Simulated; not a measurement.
SrHfO3 built on the cubic perovskite prototype, relaxed with r2SCAN: space group Pm-3m (No. 221), cubic; conventional cell a = 4.118 Å, 13.97 Å³ an atom. Around Sr lie 12 O at 2.91 Å; around Hf lie 6 O at 2.06 Å; around O lie 2 Hf at 2.06 Å and 4 Sr at 2.91 Å. The cell was then strained (x, y and z are the cube axes), with the atoms relaxed again; stress is positive in compression. Note: simulated data, non-magnetic, for a generated structure that need not be the stable one.

- Uniaxial -1.0 % along z, other directions held: r2SCAN's stress changes by +3.87 GPa along the strain and +0.80 GPa across it.
- Isotropic -1.0 % on every length: the pressure changes by +5.61 GPa, and the HSE06 gap (R → Γ) goes from 5.358 to 5.420 eV.
- Epitaxial strain of -1.0 % in the (001) plane: the free normal strain is +0.44 % and the in-plane stress changes by +4.35 GPa.

Q: Estimate C₁₁, C₁₂ and the bulk modulus from the uniaxial step.

A: With compression positive, C₁₁ ≈ −Δσ∥/ε = (-3.87)/(-0.0100) = 387 GPa and C₁₂ ≈ (-0.80)/(-0.0100) = 80 GPa; B = (C₁₁ + 2C₁₂)/3 = 182 GPa. A one-sided step carries third-order terms: it reads high by some per cent.

Q: What bulk modulus does the isotropic step give?

A: Δ ln V = 3 ln(0.9900) = -0.0302, so B ≈ −ΔP/Δ ln V = 186 GPa, against 182 GPa from C₁₁ and C₁₂; one-sided steps of finite size carry third-order terms.

Q: Give the volume deformation potential of that gap and its pressure coefficient.

A: a_V = ΔE_g/Δ ln V = (+0.062)/(-0.0302) = -2.06 eV; dE_g/dP = −a_V/B = +11 meV/GPa, with HSE06's gap and r2SCAN's modulus.

Q: What do the film's normal strain and stress say about the elastic constants?

A: ε⊥/ε∥ = (+0.0044)/(-0.0100) = -0.44, which linear elasticity sets to −2C₁₂/C₁₁ = -0.41 from the uniaxial step. The biaxial modulus is M = −Δσ/ε∥ = 435 GPa (C₁₁ + C₁₂ − 2C₁₂²/C₁₁ = 434 GPa).

Q: How much elastic energy does the film store, with 13.97 Å³ an atom?

A: u = M ε∥² = −Δσ ε∥ = -4.35 × (-0.0100) = 0.0435 GPa, and 1 GPa Å³ is 6.2415 meV: 3.79 meV an atom. The total energies of the two runs differ by 3.72 meV an atom.

Spin-orbit coupling is left out, which matters wherever the heavy atoms make up the band edges.

The meshes of the hybrids are coarse, so their gaps aren't converged to the digits shown.

Wall times with 5 atoms in the input: r2SCAN single point (4 runs), 3.6 to 4.8 s each on 2 threads; HSE06 single point (2 runs), 22 to 61 s each on 2 threads, plus one NVIDIA H100 GPU for one of the runs. They ran on 2 threads of AMD EPYC 7R13 (Zen 3), where recorded, plus one NVIDIA H100 GPU for one of the runs. The times give a sense of scale, and aren't a controlled comparison. Some hosts were shared, and the program was a development build.
